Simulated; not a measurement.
Level: r2SCAN, no spin polarisation; 500 eV; 3×4×2 Γ-centred mesh; methfessel-paxton occupations (width 0.0877 eV); the program, fixed geometry.

Computed maps in the lattice plane spanned by a (left to right, 8.06 Å, 24 points from zero) and c (bottom to top, 8.72 Å, 26 points from zero), 90° apart, at height 0.265 along b. The fields are smooth PAW ones with compensation charges, not the true ones near nuclei.

Valence density. Digits on a logarithmic scale: 0 up to 0.03 e/Å³, each further digit a factor of 1.6, 9 from 1.3 e/Å³ up:
```
456776432100112344555443
344554321112232233333333
233333221125665322222222
223322221258998521111112
554322211379999731111124
997522112379999841111247
999732112369999732111369
999842222247997532222379
999742222234554433222379
998633333223344444322258
665444443333345555432235
334455554433467886532212
234567776444579999642111
235679997644699999743111
235799999655689999743111
235799999754579999642111
234689998654457876543211
234578987543345555443322
234556665432233445555432
334555554322123456666543
455665543211123467998754
568997542100123569999865
689999642100123579999976
699999742100123579999865
699999742100123467998765
579998542100012456676554
```

Q: The cell is CaInSb. Which atoms lie within 0.2 Å of this plane, and where (fractions of a and c)?

A: Ca at (0.02, 0.69), Ca at (0.52, 0.78), Sb at (0.25, 0.39), Sb at (0.79, 0.11), In at (0.13, 0.07), In at (0.64, 0.44). The whole cell:
```
CELL_PARAMETERS angstrom
8.05504 -0.01258 0.00575
-0.00749 4.81933 0.00494
0.00626 0.00903 8.71664
ATOMIC_POSITIONS crystal
Ca 0.02401 0.28557 0.68564
Ca 0.46840 0.73428 0.23315
Ca 0.52420 0.26491 0.77521
Ca 0.95478 0.70075 0.29275
Sb 0.24949 0.26225 0.39101
Sb 0.21691 0.76561 0.90136
Sb 0.78594 0.23316 0.11325
Sb 0.72285 0.74658 0.60012
In 0.13355 0.24829 0.06906
In 0.35247 0.70514 0.58683
In 0.63620 0.29513 0.44454
In 0.84786 0.83698 0.98739
```

Origin: a known structure type with other elements, at an estimated volume, so it need not be a known compound. Caveats: the k mesh is coarse if the cell is a metal; atoms or cell far from equilibrium.

Cost: the run behind this (12 atoms in its input) needed 1.8 min of wall time on one thread (processor not recorded). The program was a development build.
